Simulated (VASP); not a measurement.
# AlFe in VASP: relaxation of the atoms with PBE

Aim: the relaxation of the atoms of AlFe with PBE.

Everything below comes from runs of VASP 6.6.1. Logs are shortened: lines on timing, memory, paths and dates and some standing lists are left out, and cuts for length are marked.

## (1) The slab as given

The cell holds a slab with vacuum, 8 atoms: a = 2.868 Å, b = 4.056 Å, c = 28.084 Å, α = 90.00°, β = 90.00°, γ = 90.00°.

The cell was built by a generator and needn't be a form met in nature.

## (2) Relaxation of the atoms, PBE

Contents of INCAR:

```
PREC = Accurate
ENCUT = 520
EDIFF = 1E-6
ISMEAR = 1
SIGMA = 0.1
LREAL = False
LASPH = True
NELM = 120
ALGO = Normal
ISIF = 2
LWAVE = False
LCHARG = False
LDIPOL = True
IDIPOL = 3
DIPOL = 0.5 0.5 0.500
GGA = PE
IBRION = 2
NSW = 90
EDIFFG = -0.01
KPAR = 2
```

Contents of KPOINTS:

```
Automatic mesh
0
Gamma
  13 10 1
```

Contents of POSCAR:

```
AlFe
1.0
    2.8682400000      0.0000000000      0.0000000000
    0.0000000000      4.0563038900      0.0000000000
    0.0000000000      0.0000000000     28.0844055900
Fe Al
4 4
Direct
    0.0000000000      0.0000000000      0.3916764400
    0.0000000000      0.5000000000      0.4638933500
    0.0000000000      0.0000000000      0.5361102500
    0.0000000000      0.5000000000      0.6083235600
    0.5000000000      0.5000000000      0.3916764400
    0.5000000000      0.0000000000      0.4638933500
    0.5000000000      0.5000000000      0.5361102500
    0.5000000000      0.0000000000      0.6083235600
```

Potentials or basis: VASP PAW PBE potentials, release 64 (Fe, Al).

Command:

```
$ cat potpaw_PBE.64/Fe/POTCAR potpaw_PBE.64/Al/POTCAR > POTCAR
$ mpirun -np 2 vasp_std > vasp.out
```

OUTCAR:

```text
PREC = Accurate
   ENCUT = 520
   EDIFF = 1E-6
   ISMEAR = 1
   LREAL = False
   LASPH = True
   NELM = 120
   ISIF = 2
   GGA = PE
   IBRION = 2
   NSW = 90
   EDIFFG = -0.01

 ion  position               nearest neighbor table
   1  0.000  0.000  0.392-   5 2.48   5 2.48   5 2.48   5 2.48   6 2.48   6 2.48   2 2.87   2 2.87

   2  0.000  0.500  0.464-   6 2.48   6 2.48   6 2.48   6 2.48   7 2.48   7 2.48   5 2.48   5 2.48
                             3 2.87   3 2.87   1 2.87   1 2.87
   3  0.000  0.000  0.536-   8 2.48   8 2.48   7 2.48   7 2.48   7 2.48   7 2.48   6 2.48   6 2.48
                             4 2.87   4 2.87   2 2.87   2 2.87
   4  0.000  0.500  0.608-   7 2.48   7 2.48   8 2.48   8 2.48   8 2.48   8 2.48   3 2.87   3 2.87

   5  0.500  0.500  0.392-   1 2.48   1 2.48   1 2.48   1 2.48   2 2.48   2 2.48   6 2.87   6 2.87

   6  0.500  0.000  0.464-   2 2.48   2 2.48   2 2.48   2 2.48   3 2.48   3 2.48   1 2.48   1 2.48
                             7 2.87   7 2.87   5 2.87   5 2.87
   7  0.500  0.500  0.536-   4 2.48   4 2.48   3 2.48   3 2.48   3 2.48   3 2.48   2 2.48   2 2.48
                             8 2.87   8 2.87   6 2.87   6 2.87
   8  0.500  0.000  0.608-   3 2.48   3 2.48   4 2.48   4 2.48   4 2.48   4 2.48   7 2.87   7 2.87

  LATTYP: Found a simple orthorhombic cell.
 ALAT       =     2.8682400000
 B/A-ratio  =     1.4142135560
 C/A-ratio  =     9.7915117250

  Lattice vectors:

 A1 = (   2.8682400000,   0.0000000000,   0.0000000000)
 A2 = (   0.0000000000,   4.0563038900,   0.0000000000)
 A3 = (   0.0000000000,   0.0000000000,  28.0844055900)

Analysis of symmetry for initial positions (statically):
=====================================================================
 Subroutine PRICEL returns:
 Original cell was already a primitive cell.

 Routine SETGRP: Setting up the symmetry group for a
 simple orthorhombic supercell.

 Subroutine GETGRP returns: Found  8 space group operations
 (whereof  4 operations were pure point group operations)
 out of a pool of  8 trial point group operations.

The static configuration has the point symmetry C_2v.
 The point group associated with its full space group is D_2h.

Analysis of symmetry for dynamics (positions and initial velocities):
=====================================================================
 Subroutine PRICEL returns:
 Original cell was already a primitive cell.

 Routine SETGRP: Setting up the symmetry group for a
 simple orthorhombic supercell.

 Subroutine GETGRP returns: Found  8 space group operations
 (whereof  4 operations were pure point group operations)
 out of a pool of  8 trial point group operations.

The dynamic configuration has the point symmetry C_2v.
 The point group associated with its full space group is D_2h.

 Subroutine INISYM returns: Found  8 space group operations
 (whereof  4 operations are pure point group operations),
 and found     1 'primitive' translations

----------------------------------------------------------------------------------------

                                     Primitive cell

  volume of cell :     326.7467

  direct lattice vectors                    reciprocal lattice vectors
     2.868240000  0.000000000  0.000000000     0.348645859  0.000000000  0.000000000
     0.000000000  4.056303890  0.000000000     0.000000000  0.246529853  0.000000000
     0.000000000  0.000000000 28.084405590     0.000000000  0.000000000  0.035606949

  length of vectors
     2.868240000  4.056303890 28.084405590     0.348645859  0.246529853  0.035606949

  position of ions in fractional coordinates (direct lattice)
     0.000000000  0.000000000  0.391676440
     0.000000000  0.500000000  0.463893350
     0.000000000  0.000000000  0.536110250
     0.000000000  0.500000000  0.608323560
     0.500000000  0.500000000  0.391676440
     0.500000000  0.000000000  0.463893350
     0.500000000  0.500000000  0.536110250
     0.500000000  0.000000000  0.608323560

  ion indices of the primitive-cell ions
   primitive index   ion index
                 1           1
[... 35 lines left out ...]
            Coordinates               Weight
  0.000000  0.000000  0.000000      1.000000
  0.076923  0.000000  0.000000      2.000000
  0.153846  0.000000  0.000000      2.000000
  0.230769  0.000000  0.000000      2.000000
  0.307692  0.000000  0.000000      2.000000
  0.384615  0.000000  0.000000      2.000000
[... 16 lines left out ...]
  0.076923  0.300000  0.000000      4.000000
  0.153846  0.300000  0.000000      4.000000
 [... further k-points ...]
   k-points           NKPTS =     42   k-points in BZ     NKDIM =     42   number of bands    NBANDS=     27
   number of dos      NEDOS =    301   number of ions     NIONS =      8
   total plane-waves  NPLWV = 151200
   dimension x,y,z NGX =    24 NGY =   30 NGZ =  210
   dimension x,y,z NGXF=    48 NGYF=   60 NGZF=  420
   ions per type =               4   4
   NGX,Y,Z   is equivalent  to a cutoff of  13.91, 12.30, 12.43 a.u.
   NGXF,Y,Z  is equivalent  to a cutoff of  27.82, 24.59, 24.86 a.u.
 SYSTEM =  unknown system
   PREC   = accura    normal or accurate (medium, high low for compatibility)
   ISTART =      0    job   : 0-new  1-cont  2-samecut
   ICHARG =      2    charge: 1-file 2-atom 10-const
   ISPIN  =      1    spin polarized calculation?
   LNONCOLLINEAR =      F non collinear calculations
   LSORBIT =      F    spin-orbit coupling
   LASPH  =      T    aspherical Exc in radial PAW
   ENCUT  =  520.0 eV  38.22 Ry    6.18 a.u.   5.33  7.54 52.22*2*pi/ulx,y,z
   NELM   =    120;   NELMIN=  2; NELMDL= -5     # of ELM steps
   EDIFF  = 0.1E-05   stopping-criterion for ELM
   LREAL  =      F    real-space projection
   EDIFFG = -.1E-01   stopping-criterion for IOM
   NSW    =     90    number of steps for IOM
   IBRION =      2    ionic relax: 0-MD 1-quasi-New 2-CG
   NFREE  =      1    steps in history (QN), initial steepest desc. (CG)
   ISIF   =      2    stress and relaxation
   ISYM   =      2    0-nonsym 1-usesym 2-fastsym
   POTIM  = 0.5000    time-step for ionic-motion
   TEBEG  =    0.0;   TEEND  =   0.0 temperature during run
   PSTRESS=    0.0 pullay stress
   NELECT =      44.0000    total number of electrons
   NUPDOWN=      -1.0000    fix difference up-down
   EMIN   =  10.00;   EMAX   =-10.00  energy-range for DOS
   EFERMI =   0.00;   METHOD = LEGACY
   ISMEAR =     1;   SIGMA  =   0.10  broadening in eV -4-tet -1-fermi 0-gaus
   EFERMI_NEDOS =   21; number of points for ismear=-14 and -15
   IALGO  =     38    algorithm
   IMIX   =      4    mixing-type and parameters
     AMIX     =   0.40;   BMIX     =  1.00
     AMIX_MAG =   1.60;   BMIX_MAG =  1.00
  volume/ion in A,a.u.               =      40.84       275.62
  Fermi-wavevector in a.u.,A,eV,Ry     =   0.839116  1.585699  9.580075  0.704116
  Thomas-Fermi vector in A             =   1.953282
   LORBIT       =      0    0 simple, 1 ext, 2 COOP (PROOUT), +10 PAW based schemes
   GGA     = PE    functional components
   LHFCALC =     F    Hartree Fock is set to
   AEXX    =    0.0000 exact exchange contribution
   IVDW    =     0    specifies the selected vdW correction
   LEPSILON=     F    determine dielectric tensor
   LRPA    =     F    only Hartree local field effects (RPA)
 conjugate gradient relaxation of ions
 non-spin polarized calculation
 Methfessel and Paxton  Order N= 1 SIGMA  =   0.10
  energy-cutoff  :      520.00
  volume of cell :      326.75
 maximum number of plane-waves:      8853
 NGX is ok and might be reduce to    24
   NGX = 11   NGY = 15   NGZ =105

--------------------------------------- Ionic step        1  -------------------------------------------

 number of electron      43.9999983 magnetization

 Free energy of the ion-electron system (eV)
  ---------------------------------------------------
  ext. energy  EPLUGINS =         0.00000000
  ---------------------------------------------------
  free energy    TOTEN  =       -47.02768164 eV

  energy without entropy =      -47.02458850  energy(sigma->0) =      -47.02665059

------------------------ aborting loop because EDIFF is reached ----------------------------------------

  FORCE on cell =-STRESS in cart. coord.  units (eV):
  Direction    XX          YY          ZZ          XY          YZ          ZX
  --------------------------------------------------------------------------------------
  -------------------------------------------------------------------------------------
  Total       -3.9282807     -3.4499719     -0.4104399      0.0000000      0.0000000      0.0000000
  in kB      -19.2620225    -16.9166723     -2.0125607      0.0000000      0.0000000      0.0000000
  external PRESSURE =     -12.7304185 kB  Pullay stress =       0.0000000 kB
[... 107 lines left out ...]
  FREE ENERGIE OF THE ION-ELECTRON SYSTEM (eV)
  ---------------------------------------------------
  free  energy   TOTEN  =       -47.0426795159 eV

  energy  without entropy=      -47.0389166204  energy(sigma->0) =      -47.04142522

[... ionic steps 4 to 9 ...]

--------------------------------------- Ionic step       10  -------------------------------------------

 number of electron      43.9999973 magnetization

------------------------ aborting loop because EDIFF is reached ----------------------------------------
[... 79 lines left out ...]
--------------------------------------- Ionic step       12  -------------------------------------------

 number of electron      43.9999974 magnetization

 dipolmoment           0.000000      0.000000     -0.000690 electrons x Angstroem

 Free energy of the ion-electron system (eV)
  ---------------------------------------------------
  ext. energy  EPLUGINS =         0.00000000
  ---------------------------------------------------
  free energy    TOTEN  =       -47.04979988 eV

  energy without entropy =      -47.04494981  energy(sigma->0) =      -47.04818319

 E-fermi :  -0.9355     XC(G=0):  -4.2758

 val. band max:       -0.9494718611   @ k =   0.0000   0.1000   0.0000
 cond. band min:      -0.9353800046   @ k =   0.2308   0.3000   0.0000
 fundamental gap:      0.0140918565
 Fermi energy:        -0.9355430616

 k-point     1 :       0.0000    0.0000    0.0000
  band No.  band energies     occupation
      1     -10.8167      2.00000
      2      -9.4487      2.00000
      3      -7.6474      2.00000
      4      -5.9877      2.00000
      5      -3.6803      2.00000
      6      -3.4220      2.00000
[... 709 lines left out ...]
     26      -0.3653     -0.00000
     27       0.7424     -0.00000

 [... further k-points ...]

------------------------ aborting loop because EDIFF is reached ----------------------------------------

 vacuum level on the upper side and lower side of the slab       (xc-potential included)        -0.036        -0.026

  FORCE on cell =-STRESS in cart. coord.  units (eV):
  Direction    XX          YY          ZZ          XY          YZ          ZX
  --------------------------------------------------------------------------------------
  -------------------------------------------------------------------------------------
  Total       -4.2011049     -3.3029853      0.0399761      0.0000000      0.0000000      0.0000000
  in kB      -20.5997951    -16.1959344      0.1960195      0.0000000      0.0000000      0.0000000
  external PRESSURE =     -12.1999033 kB  Pullay stress =       0.0000000 kB
[... 23 lines left out ...]
  FREE ENERGIE OF THE ION-ELECTRON SYSTEM (eV)
  ---------------------------------------------------
  free  energy   TOTEN  =       -47.0497998752 eV

  energy  without entropy=      -47.0449498130  energy(sigma->0) =      -47.04818319

 reached required accuracy - stopping structural energy minimisation

 vacuum level on the upper side and lower side of the slab         3.732         3.743
```

Run time: 13 min. Hardware: 2 MPI ranks of Intel Xeon 6975P-C (Granite Rapids), shared host; peak memory 0.63 GiB.

Results:

```yaml
Free_energy: -47.0498 eV
Energy_gained_by_relaxing: 2.8 meV/atom
Ionic_steps: 12
Largest_force_after_relaxing: 0.005 eV/Å
Band_gap_on_the_k_mesh: none (metal or under the smearing width)
```

Forces in eV/Å, atoms in the order of the input:
```
Fe   0.000  0.000 -0.005
Fe   0.000  0.000 -0.003
Fe   0.000  0.000  0.003
Fe   0.000  0.000  0.005
Al   0.000  0.000 -0.001
Al   0.000  0.000  0.000
Al   0.000  0.000  0.000
Al   0.000  0.000  0.001
```

The path:
```tsv
step	energy change (eV)	largest force (eV/Å)	pressure (GPa)
1	0.0000	0.2208	-1.27
2	-0.0100	0.1628	-1.28
3	-0.0150	0.1141	-1.25
4	-0.0171	0.0614	-1.22
5	-0.0175	0.1044	-1.20
6	-0.0190	0.0794	-1.20
7	-0.0217	0.0152	-1.22
8	-0.0220	0.0194	-1.21
9	-0.0220	0.0220	-1.20
10	-0.0221	0.0128	-1.21
11	-0.0221	0.0126	-1.21
12	-0.0221	0.0049	-1.22
```

Final structure:
```
CELL_PARAMETERS angstrom
2.86824 0.00000 0.00000
0.00000 4.05630 0.00000
0.00000 0.00000 28.08441
ATOMIC_POSITIONS crystal
Fe 0.00000 0.00000 0.39388
Fe 0.00000 0.50000 0.46331
Fe 0.00000 0.00000 0.53670
Fe 0.00000 0.50000 0.60612
Al 0.50000 0.50000 0.38964
Al 0.50000 0.00000 0.46510
Al 0.50000 0.50000 0.53491
Al 0.50000 0.00000 0.61036
```

Levels at points of the mesh, in eV from the Fermi level:
| k point | band 20 | band 21 | band 22 | band 23 | band 24 | band 25 |
| --- | --- | --- | --- | --- | --- | --- |
| (0.00, 0.00, 0.00) | -0.09 | -0.07 | -0.04 | -0.03 | 0.02 | 0.09 |
| (0.00, 0.50, 0.00) | -0.45 | 0.01 | 0.01 | 0.21 | 0.21 | 0.22 |
